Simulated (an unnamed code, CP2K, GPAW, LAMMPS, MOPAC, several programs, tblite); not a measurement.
ZnCdSe2 (ordering on zincblende) from semi-empirical methods to plane-wave DFT

An ordered 4-atom cell of ZnCdSe2 on the zincblende lattice (P-4m2), relaxed with r2SCAN in the unnamed code, was computed with several methods. Space group P-4m2 (No. 115), tetragonal; a = 4.151 Å, c = 5.955 Å in the conventional setting, 25.65 Å³ an atom. Zn has 4 Se at 2.47 Å; Se has 2 Zn at 2.47 Å and 2 Cd at 2.64 Å; Cd has 4 Se at 2.64 Å. Computed, not measured; no magnetism was allowed, and whether the structure is a known phase isn't checked.

Space group P-4m2 (No. 115). a = 4.151 Å, b = 4.151 Å, c = 5.955 Å, α = 90.00°, β = 90.00°, γ = 90.00°

| atom | site | symmetry | x | y | z |
| --- | --- | --- | --- | --- | --- |
| Zn | 1a | -4m2 | 0.0000 | 0.0000 | 0.0000 |
| Se | 2g | 2mm. | 0.0000 | 0.5000 | 0.2262 |
| Cd | 1c | -4m2 | 0.5000 | 0.5000 | 0.5000 |

Gaps and times are for a single point on this cell; volume and bulk modulus come from each method's own relaxation or energy curve at fixed shape, which is too stiff where a cell has free coordinates or axes. Times are rough, from shared hosts (Arm Neoverse V1), and each method has its own mesh and cell size. A dagger marks a closed or tiny gap in a crystal that DFT finds insulating: a failure of the method or a wrong SCF state. A double dagger marks a value from a curve with shape and coordinates held. A star marks a curve whose lowest point is an end point. PM6 (MOPAC), PM7 (MOPAC), GFN1-xTB (tblite), GFN2-xTB (tblite) treat a cluster of cells at its zone centre, which samples few k points: where these miss a band edge, the gap comes out too large for that reason alone. Gaps from k meshes are read at a limited set of points (mesh, symmetry points, PBE's band edges), so each method's own least gap may be somewhat smaller. Force fields have no electrons; where one was fitted to this phase, its volume and modulus reflect the fit. xTB and the PM methods were fitted mostly to molecules, and can miss a solid's gap by electronvolts. Minimal bases can be far off for gaps. GLLB-SC's gap includes the derivative discontinuity. d marks a direct gap, i an indirect one (no mark: not told apart), a dash a value that wasn't computed or didn't pass its checks.

| method | kind | gap (eV) | own volume (Å³/atom) | bulk modulus (GPa) | atoms computed | processor time |
| --- | --- | --- | --- | --- | --- | --- |
| CdTeZnSeHgS0.sw (LAMMPS) | force field | – | 25.11 | 60‡ | 4 | |
| PM7 (MOPAC) | semi-empirical | 2.84 | 26.58‡ | 88‡ | 32 | |
| GFN1-xTB (tblite) | tight binding | 0.00† | – | – | 32 | |
| light PBE (260 eV and a coarse mesh) | light plane-wave | 0.75 d | – | – | 4 | 2.2 s |
| GFN2-xTB (tblite) | tight binding | 2.90 | 28.21*‡ | 27*‡ | 32 | |
| PM6 (MOPAC) | semi-empirical | 2.99 | – | – | 32 | |
| PBE/SZV (CP2K) | small basis | 1.14 d | 27.89‡ | 53‡ | 4 | |
| PBE | semilocal | 0.79 d | 26.51 | 50‡ | 4 | 15 s |
| PBE/single zeta (GPAW) | small basis | 0.79 d | – | – | 4 | |
| PBE/DZVP (CP2K) | small basis | 0.80 d | 26.83‡ | 52‡ | 4 | |
| GLLB-SC (GPAW) | model potential | 1.66 | – | – | 4 | |
| r2SCAN | semilocal | 1.30 d | 25.65 | 58‡ | 4 | 35 s |

Against r2SCAN (1.30 eV) and with closed or daggered gaps left aside, the nearest gap at the points sampled is that of PBE/SZV (CP2K) (-0.16 eV) and the farthest that of PM6 (MOPAC) (+1.69 eV). r2SCAN is only a yardstick of convenience: semilocal gaps usually lie below measured ones, which GLLB-SC and hybrids aim to mend.

Volumes against r2SCAN's: CdTeZnSeHgS0.sw (LAMMPS) -2.1 %, PBE +3.4 %.

Spin-orbit coupling is left out.
